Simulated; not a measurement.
Is this GeS structure a true minimum?

It was reached by relaxing an invented guess, and it needn't be the stable form of this composition.

These are results of DFT PBE, scalar-relativistic, plane waves, PAW, not measurements. Plane waves to 420 eV, a k mesh through Γ of 12×12×12 on the computed 2-atom cell and Gaussian smearing (0.01 eV); no spin polarisation.

The cell below (2 atoms, space group Fm-3m (No. 225)) is relaxed within its symmetry.

```
Ge S
1.0
     0.00000    2.71754    2.71754
     2.71754    0.00000    2.71754
     2.71754    2.71754    0.00000
Ge S
1 1
Direct
  0.50000 0.50000 0.50000
  0.00000 0.00000 0.00000
```

For the test a repeat of it with 4 atoms (edges 3.84, 3.84, 6.66 Å) was strained at random (σ = 1.5 % a component), the atoms were moved at random (σ = 0.15 Å), and all was relaxed again on a coarse 6×6×6 mesh (in the run’s order of axes) with 0.20 eV smearing, with no symmetry imposed.

**Question.** What happens?

**Answer.** It doesn't return. The energy falls by 18 meV/atom on that mesh, the volume changes by 5.0 %, and the end has space group R3m (No. 160) at a loose tolerance. Relaxed again on a 12×12×12 mesh with 0.02 eV smearing, the new structure lies 17 meV/atom below the first (mesh in the axes of the run's cell; the cell below is made exact in the group named). Space group R3m (No. 160), trigonal, a = 3.808 Å, c = 10.062 Å. Ge is surrounded by 3 S at 2.55 Å and 3 S at 3.01 Å; S has 3 Ge at 2.55 Å and 3 Ge at 3.01 Å.

```cif
data_structure
_symmetry_space_group_name_H-M 'R3m:H'
_symmetry_Int_Tables_number 160
_cell_length_a 3.8082
_cell_length_b 3.8082
_cell_length_c 10.0623
_cell_angle_alpha 90.000
_cell_angle_beta 90.000
_cell_angle_gamma 120.000
_cell_volume 126.38
loop_
_atom_site_label
_atom_site_type_symbol
_atom_site_symmetry_multiplicity
_atom_site_Wyckoff_symbol
_atom_site_fract_x
_atom_site_fract_y
_atom_site_fract_z
_atom_site_occupancy
Ge1 Ge 3 a 0.33333 0.66667 0.14812 1
S1 S 3 a 0.00000 0.00000 0.01929 1
```

Wall-clock times, where recorded: PBE single point (4 atoms), 3.3 s; PBE cell relaxation (3 runs, 2 to 4 atoms), 8 s to 2.2 min each. They ran on one thread of Arm Neoverse V2. Launch command: `dft run input.yaml --threads 1 --pin off --max-ram 2560MiB --backend cpu --events-out ev --progress --plain --runs-dir out`. The times give a sense of scale, and aren't a controlled comparison. The hosts were shared with other jobs. The program was a development build.
